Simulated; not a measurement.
## A sheet of Zr$_{2}$NF$_{2}$ under strain

A free-standing layer, 5 atoms in a cell of 3.273 × 3.273 Å at 120° (terminated MXene, fcc type), 5.00 Å between its outer nuclei, built from a prototype, its stability not tested in these runs. The program: PBE+D3(BJ), PAW, 420 eV, 12×12×1 mesh. It is strained by x per cent equally along both axes, atoms relaxed; y is the tensile stress along x per length. The small cell can't ripple, as a free sheet would under compression.

| x (%) | y (N/m) | vacuum level over E_F (eV) |
| --- | --- | --- |
| -4.0 | -6.34 | 3.79 |
| -2.0 | -1.69 | 3.66 |
| 0.0 | 0.02 | 3.58 |
| 2.0 | 3.92 | 3.58 |
| 4.0 | 7.44 | 3.59 |
| 7.0 | ? | ? |

Task: Fit y = c1 x + c2 x² to the other rows, give the stiffness, and predict the missing row.

Result: Least squares on the rows shown. y = 1.658 x + 0.04875 x². The stiffness C11 + C12 is 100 c1 = 166 N/m. The two rows next to zero alone give 140 N/m, the better figure for small strains. With a term in x³ added, the coefficient of x becomes 1.296, 22 % less, which shows how far this figure hangs on the form. At x = 7.0 the fit asked for gives 13.99 N/m. The run gave 11.94 N/m, so the fit is 2.05 N/m too high, 11 % of the span of the series, against an rms of 0.70 N/m on the fitted rows. The row lies outside the fitted range. With a term in x³ added, a fit to the same known rows predicts 20.61 N/m, further off still.

In the withheld run the vacuum level lies 3.62 eV over E_F. The cell has an odd number of electrons and ran without spin polarisation, so a magnetic or disproportionated state may lie lower.

Wall time of the runs with 5 atoms in the input, where recorded: PBE+D3(BJ) relaxation (5 runs), 43 to 56 s each; PBE+D3(BJ) cell relaxation, 58 s. They ran on one thread (processor not recorded). The times give a sense of scale, and aren't a controlled comparison. The program was a development build.
